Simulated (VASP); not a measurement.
# Rb3Sb (Fm-3m) in VASP: a series of runs

The runs below take Rb3Sb through single point, with PBE, HSE06.

Program: VASP 6.6.1. These are calculated values, not measurements. Logs are shortened: lines on timing, memory, paths and dates and some standing lists are left out, and cuts for length are marked.

### Step 1. The structure

Symmetry: Fm-3m, No. 225, cubic system. The conventional cell has a = 8.836 Å, b = 8.836 Å, c = 8.836 Å, α = 90.00°, β = 90.00°, γ = 90.00°. Around Rb (site symmetry -43m) lie 4 Rb at 3.83 Å and 4 Sb at 3.83 Å. Rb (site symmetry m-3m) is surrounded by 8 Rb at 3.83 Å. Around Sb (site symmetry m-3m) lie 8 Rb at 3.83 Å.

The cell was built by a generator and needn't be a form met in nature.

### Step 2. Single point, PBE

Contents of INCAR:

```
SYSTEM = Rb3Sb
  ALGO = Normal
  EDIFF = 1E-7
  ENCUT = 520
  GGA = PE
  ISIF = 2
  ISMEAR = 0
  LASPH = .True.
  LCHARG = .True.
  LELF = .True.
  LREAL = .False.
  LVHAR = .True.
  LWAVE = .False.
  NBANDS = 24
  NELM = 100
  PREC = Accurate
  SIGMA = 0.01
```

Contents of KPOINTS:

```
k-points
0
Gamma
  4 4 4
  0 0 0
```

Contents of POSCAR:

```
Rb3Sb
1.0
    0.0000000000      4.4181594786      4.4181594786
    4.4181594786      0.0000000000      4.4181594786
    4.4181594786      4.4181594786      0.0000000000
Rb Sb
3 1
Direct
    0.2500000000      0.2500000000      0.2500000000
    0.7500000000      0.7500000000      0.7500000000
    0.5000000000      0.5000000000      0.5000000000
    0.0000000000      0.0000000000      0.0000000000
```

Potentials or basis: VASP PAW PBE potentials, release 64 (Rb_sv, Sb).

Run with:

```
$ cat potpaw_PBE.64/Rb_sv/POTCAR potpaw_PBE.64/Sb/POTCAR > POTCAR
$ mpirun -np 1 vasp_std > vasp.out
```

OUTCAR:

```text
SYSTEM = Rb3Sb
   EDIFF = 1E-7
   ENCUT = 520
   GGA = PE
   ISIF = 2
   ISMEAR = 0
   LASPH = .True.
   LREAL = .False.
   NELM = 100
   PREC = Accurate

 ion  position               nearest neighbor table
   1  0.250  0.250  0.250-   4 3.83   4 3.83   4 3.83   3 3.83   4 3.83   3 3.83   3 3.83   3 3.83
                             2 4.42   2 4.42   2 4.42   2 4.42   2 4.42   2 4.42
   2  0.750  0.750  0.750-   3 3.83   3 3.83   3 3.83   3 3.83   4 3.83   4 3.83   4 3.83   4 3.83
                             1 4.42   1 4.42   1 4.42   1 4.42   1 4.42   1 4.42
   3  0.500  0.500  0.500-   1 3.83   1 3.83   1 3.83   1 3.83   2 3.83   2 3.83   2 3.83   2 3.83
                             4 4.42   4 4.42   4 4.42   4 4.42   4 4.42   4 4.42
   4  0.000  0.000  0.000-   2 3.83   2 3.83   2 3.83   1 3.83   2 3.83   1 3.83   1 3.83   1 3.83
                             3 4.42   3 4.42   3 4.42   3 4.42   3 4.42   3 4.42

  LATTYP: Found a face centered cubic cell.
 ALAT       =     8.8363189572

  Lattice vectors:

 A1 = (   0.0000000000,   4.4181594786,   4.4181594786)
 A2 = (   4.4181594786,   0.0000000000,   4.4181594786)
 A3 = (   4.4181594786,   4.4181594786,   0.0000000000)

Analysis of symmetry for initial positions (statically):
=====================================================================
 Subroutine PRICEL returns:
 Original cell was already a primitive cell.

 Routine SETGRP: Setting up the symmetry group for a
 face centered cubic supercell.

 Subroutine GETGRP returns: Found 48 space group operations
 (whereof 48 operations were pure point group operations)
 out of a pool of 48 trial point group operations.

The static configuration has the point symmetry O_h .

Analysis of symmetry for dynamics (positions and initial velocities):
=====================================================================
 Subroutine PRICEL returns:
 Original cell was already a primitive cell.

 Routine SETGRP: Setting up the symmetry group for a
 face centered cubic supercell.

 Subroutine GETGRP returns: Found 48 space group operations
 (whereof 48 operations were pure point group operations)
 out of a pool of 48 trial point group operations.

The dynamic configuration has the point symmetry O_h .

 Subroutine INISYM returns: Found 48 space group operations
 (whereof 48 operations are pure point group operations),
 and found     1 'primitive' translations

----------------------------------------------------------------------------------------

                                     Primitive cell

  volume of cell :     172.4861

  direct lattice vectors                    reciprocal lattice vectors
     0.000000000  4.418159479  4.418159479    -0.113169296  0.113169296  0.113169296
     4.418159479  0.000000000  4.418159479     0.113169296 -0.113169296  0.113169296
     4.418159479  4.418159479  0.000000000     0.113169296  0.113169296 -0.113169296

  length of vectors
     6.248221055  6.248221055  6.248221055     0.196014971  0.196014971  0.196014971

  position of ions in fractional coordinates (direct lattice)
     0.250000000  0.250000000  0.250000000
     0.750000000  0.750000000  0.750000000
     0.500000000  0.500000000  0.500000000
     0.000000000  0.000000000  0.000000000

  ion indices of the primitive-cell ions
   primitive index   ion index
                 1           1
                 2           2
                 3           3
                 4           4

----------------------------------------------------------------------------------------

 KPOINTS: k-points

Automatic generation of k-mesh.
 Grid dimensions read from file:
 generate k-points for:    4    4    4

 Generating k-lattice:

  Cartesian coordinates                     Fractional coordinates (reciprocal lattice)
    -0.028292324  0.028292324  0.028292324     0.250000000  0.000000000  0.000000000
     0.028292324 -0.028292324  0.028292324     0.000000000  0.250000000  0.000000000
     0.028292324  0.028292324 -0.028292324     0.000000000  0.000000000  0.250000000

  Length of vectors
     0.049003743  0.049003743  0.049003743

  Shift w.r.t. Gamma in fractional coordinates (k-lattice)
     0.000000000  0.000000000  0.000000000

 Subroutine IBZKPT returns following result:
 ===========================================

 Found      8 irreducible k-points:

 Following reciprocal coordinates:
            Coordinates               Weight
  0.000000  0.000000  0.000000      1.000000
  0.250000  0.000000  0.000000      8.000000
  0.500000  0.000000  0.000000      4.000000
  0.250000  0.250000  0.000000      6.000000
  0.500000  0.250000  0.000000     24.000000
 -0.250000  0.250000  0.000000     12.000000
  0.500000  0.500000  0.000000      3.000000
 -0.250000  0.500000  0.250000      6.000000
   k-points           NKPTS =      8   k-points in BZ     NKDIM =      8   number of bands    NBANDS=     24
   number of dos      NEDOS =    301   number of ions     NIONS =      4
   total plane-waves  NPLWV = 110592
   dimension x,y,z NGX =    48 NGY =   48 NGZ =   48
   dimension x,y,z NGXF=    96 NGYF=   96 NGZF=   96
   ions per type =               3   1
   NGX,Y,Z   is equivalent  to a cutoff of  12.77, 12.77, 12.77 a.u.
   NGXF,Y,Z  is equivalent  to a cutoff of  25.54, 25.54, 25.54 a.u.
 SYSTEM =  Rb3Sb
   PREC   = accura    normal or accurate (medium, high low for compatibility)
   ISTART =      0    job   : 0-new  1-cont  2-samecut
   ICHARG =      2    charge: 1-file 2-atom 10-const
   ISPIN  =      1    spin polarized calculation?
   LNONCOLLINEAR =      F non collinear calculations
   LSORBIT =      F    spin-orbit coupling
   LASPH  =      T    aspherical Exc in radial PAW
   ENCUT  =  520.0 eV  38.22 Ry    6.18 a.u.  11.62 11.62 11.62*2*pi/ulx,y,z
   NELM   =    100;   NELMIN=  2; NELMDL= -5     # of ELM steps
   EDIFF  = 0.1E-06   stopping-criterion for ELM
   LREAL  =      F    real-space projection
   EDIFFG = 0.1E-05   stopping-criterion for IOM
   NSW    =      0    number of steps for IOM
   IBRION =     -1    ionic relax: 0-MD 1-quasi-New 2-CG
   NFREE  =      0    steps in history (QN), initial steepest desc. (CG)
   ISIF   =      2    stress and relaxation
   ISYM   =      2    0-nonsym 1-usesym 2-fastsym
   POTIM  = 0.5000    time-step for ionic-motion
   TEBEG  =    0.0;   TEEND  =   0.0 temperature during run
   PSTRESS=    0.0 pullay stress
   NELECT =      32.0000    total number of electrons
   NUPDOWN=      -1.0000    fix difference up-down
   EMIN   =  10.00;   EMAX   =-10.00  energy-range for DOS
   EFERMI =   0.00;   METHOD = LEGACY
   ISMEAR =     0;   SIGMA  =   0.01  broadening in eV -4-tet -1-fermi 0-gaus
   EFERMI_NEDOS =   21; number of points for ismear=-14 and -15
   IALGO  =     38    algorithm
   IMIX   =      4    mixing-type and parameters
     AMIX     =   0.40;   BMIX     =  1.00
     AMIX_MAG =   1.60;   BMIX_MAG =  1.00
  volume/ion in A,a.u.               =      43.12       291.00
  Fermi-wavevector in a.u.,A,eV,Ry     =   0.933699  1.764435 11.861468  0.871793
  Thomas-Fermi vector in A             =   2.060427
   LORBIT       =      0    0 simple, 1 ext, 2 COOP (PROOUT), +10 PAW based schemes
   GGA     = PE    functional components
   LHFCALC =     F    Hartree Fock is set to
   AEXX    =    0.0000 exact exchange contribution
   IVDW    =     0    specifies the selected vdW correction
   LEPSILON=     F    determine dielectric tensor
   LRPA    =     F    only Hartree local field effects (RPA)
 non-spin polarized calculation
 Gauss-broadening in eV      SIGMA  =   0.01
  energy-cutoff  :      520.00
  volume of cell :      172.49
 maximum number of plane-waves:      4660
 NGX is ok and might be reduce to    48
   NGX = 23   NGY = 23   NGZ = 23

 number of electron      32.0000000 magnetization

 Free energy of the ion-electron system (eV)
  ---------------------------------------------------
  ext. energy  EPLUGINS =         0.00000000
  ---------------------------------------------------
  free energy    TOTEN  =        -8.24846611 eV

  energy without entropy =       -8.24846611  energy(sigma->0) =       -8.24846611

 E-fermi :   1.6904     XC(G=0):  -7.6410

 val. band max:        1.6053290828   @ k =   0.5000   0.5000   0.0000
 cond. band min:       2.1359056748   @ k =   0.0000   0.0000   0.0000
 fundamental gap:      0.5305765920
 Fermi energy:         1.6903732589

 k-point     1 :       0.0000    0.0000    0.0000
  band No.  band energies     occupation
      1     -26.8683      2.00000
      2     -25.8771      2.00000
      3     -25.8558      2.00000
      4     -11.0106      2.00000
      5     -11.0106      2.00000
      6     -11.0106      2.00000
[... 16 lines left out ...]
     23       7.0527      0.00000
     24       7.0527      0.00000

 k-point     2 :       0.2500    0.0000    0.0000
  band No.  band energies     occupation
      1     -26.8670      2.00000
      2     -25.8750      2.00000
      3     -25.8595      2.00000
      4     -11.0224      2.00000
      5     -11.0224      2.00000
      6     -11.0191      2.00000
[... 16 lines left out ...]
     23       5.9129      0.00000
     24       6.8773      0.00000

 k-point     3 :       0.5000    0.0000    0.0000
  band No.  band energies     occupation
      1     -26.8657      2.00000
      2     -25.8685      2.00000
      3     -25.8674      2.00000
      4     -11.0338      2.00000
      5     -11.0338      2.00000
      6     -11.0257      2.00000
[... 16 lines left out ...]
     23       5.7753      0.00000
     24       6.4507      0.00000

 k-point     4 :       0.2500    0.2500    0.0000
  band No.  band energies     occupation
      1     -26.8665      2.00000
      2     -25.8750      2.00000
      3     -25.8600      2.00000
      4     -11.0391      2.00000
      5     -11.0391      2.00000
      6     -10.9973      2.00000
[... 16 lines left out ...]
     23       6.1495      0.00000
     24       6.8002      0.00000

 k-point     5 :       0.5000    0.2500    0.0000
  band No.  band energies     occupation
      1     -26.8652      2.00000
      2     -25.8711      2.00000
      3     -25.8653      2.00000
      4     -11.0507      2.00000
      5     -11.0495      2.00000
      6     -11.0057      2.00000
[... 16 lines left out ...]
     23       5.9923      0.00000
     24       6.2369      0.00000

 k-point     6 :      -0.2500    0.2500    0.0000
  band No.  band energies     occupation
      1     -26.8657      2.00000
      2     -25.8717      2.00000
      3     -25.8642      2.00000
      4     -11.0346      2.00000
      5     -11.0321      2.00000
      6     -11.0291      2.00000
[... 16 lines left out ...]
     23       5.6548      0.00000
     24       6.4979      0.00000

 k-point     7 :       0.5000    0.5000    0.0000
  band No.  band energies     occupation
      1     -26.8648      2.00000
      2     -25.8728      2.00000
      3     -25.8641      2.00000
      4     -11.0671      2.00000
      5     -11.0671      2.00000
      6     -10.9807      2.00000
[... 16 lines left out ...]
     23       5.6938      0.00000
     24       6.5690      0.00000

 k-point     8 :      -0.2500    0.5000    0.2500
  band No.  band energies     occupation
      1     -26.8648      2.00000
      2     -25.8684      2.00000
      3     -25.8684      2.00000
      4     -11.0718      2.00000
      5     -11.0227      2.00000
      6     -11.0227      2.00000
[... 16 lines left out ...]
     23       5.9925      0.00000
     24       5.9925      0.00000

------------------------ aborting loop because EDIFF is reached ----------------------------------------

  FORCE on cell =-STRESS in cart. coord.  units (eV):
  Direction    XX          YY          ZZ          XY          YZ          ZX
  --------------------------------------------------------------------------------------
  -------------------------------------------------------------------------------------
  Total        0.5876384      0.5876384      0.5876384      0.0000000      0.0000000      0.0000000
  in kB        5.4584157      5.4584157      5.4584157      0.0000000      0.0000000      0.0000000
  external PRESSURE =       5.4584157 kB  Pullay stress =       0.0000000 kB

 VOLUME and BASIS-vectors are now :
 -----------------------------------------------------------------------------
  energy-cutoff  :      520.00
  volume of cell :      172.49
      direct lattice vectors                 reciprocal lattice vectors
     0.000000000  4.418159479  4.418159479    -0.113169296  0.113169296  0.113169296
     4.418159479  0.000000000  4.418159479     0.113169296 -0.113169296  0.113169296
     4.418159479  4.418159479  0.000000000     0.113169296  0.113169296 -0.113169296

 POSITION                                       TOTAL-FORCE (eV/Angst)
 -----------------------------------------------------------------------------------
      2.20908      2.20908      2.20908        -0.000000      0.000000      0.000000
      6.62724      6.62724      6.62724         0.000000      0.000000      0.000000
      4.41816      4.41816      4.41816         0.000000     -0.000000     -0.000000
      0.00000      0.00000      0.00000         0.000000     -0.000000     -0.000000
 -----------------------------------------------------------------------------------
    total drift:                               -0.000000     -0.000000     -0.000000

  FREE ENERGIE OF THE ION-ELECTRON SYSTEM (eV)
  ---------------------------------------------------
  free  energy   TOTEN  =        -8.2484661060 eV

  energy  without entropy=       -8.2484661060  energy(sigma->0) =       -8.24846611
```

It took 40 s on 1 thread of Intel Xeon Platinum 8488C (Sapphire Rapids), shared host; peak memory 0.31 GiB.

Results:

- Free energy: -8.2485 eV
- Pressure: 0.5 GPa
- Band gap on the k mesh: 0.53 eV, indirect (least direct gap 0.70 eV)

Caveat: spin-orbit coupling is left out, which moves the levels of the heavy elements. A k mesh can miss the band edges.

### Step 3. Single point, HSE06

POSCAR is that of step 2.

Contents of INCAR.step1:

```
SYSTEM = Rb3Sb
  ALGO = Normal
  EDIFF = 1E-5
  ENCUT = 520
  GGA = PE
  ISIF = 2
  ISMEAR = 0
  LASPH = .True.
  LCHARG = .False.
  LREAL = .False.
  LWAVE = .True.
  NBANDS = 24
  NELM = 100
  PREC = Accurate
  SIGMA = 0.01
```

Contents of INCAR.step2:

```
SYSTEM = Rb3Sb
  ALGO = Normal
  EDIFF = 1E-6
  ENCUT = 520
  GGA = PE
  HFSCREEN = 0.2079
  ISIF = 2
  ISMEAR = 0
  ISTART = 1
  LASPH = .True.
  LCHARG = .False.
  LHFCALC = .True.
  LREAL = .False.
  LWAVE = .False.
  NBANDS = 24
  NELM = 100
  PREC = Accurate
  PRECFOCK = Normal
  SIGMA = 0.01
```

Contents of KPOINTS:

```
k-points
0
Gamma
  2 2 2
  0 0 0
```

Potentials or basis: VASP PAW PBE potentials, release 64 (Rb_sv, Sb).

Run with:

```
$ cat potpaw_PBE.64/Rb_sv/POTCAR potpaw_PBE.64/Sb/POTCAR > POTCAR
$ cp INCAR.step1 INCAR
$ mpirun -np 1 vasp_std > vasp.out
$ cp INCAR.step2 INCAR
$ mpirun -np 1 vasp_std > vasp.out
```

Wall time 3.1 min (1 thread of Intel Xeon Platinum 8488C (Sapphire Rapids), shared host); peak memory 0.44 GiB.

Results (log left out):

| Item | Value |
| --- | --- |
| Free energy | -9.4169 eV |
| Pressure | 0.0 GPa |
| Band gap on the k mesh | 1.13 eV, indirect (least direct gap 1.29 eV) |

Levels at points of the mesh, in eV from the valence-band top:
| k point | band 14 | band 15 | band 16 | band 17 | band 18 | band 19 |
| --- | --- | --- | --- | --- | --- | --- |
| (0.00, 0.00, 0.00) | -0.16 | -0.16 | -0.16 | 1.13 | 2.83 | 2.83 |
| (0.50, 0.00, 0.00) | -1.10 | -0.23 | -0.23 | 3.14 | 3.75 | 4.07 |
| (0.50, 0.50, 0.00) | -1.01 | 0.00 | 0.00 | 2.07 | 2.35 | 4.53 |

Caveat: the k mesh is coarse (spacing up to 0.62 Å⁻¹), so the values aren't converged, least of all with exact exchange; the PAW data sets were made with another functional, which shifts forces and pressure a little; spin-orbit coupling is left out, which moves the levels of the heavy elements.
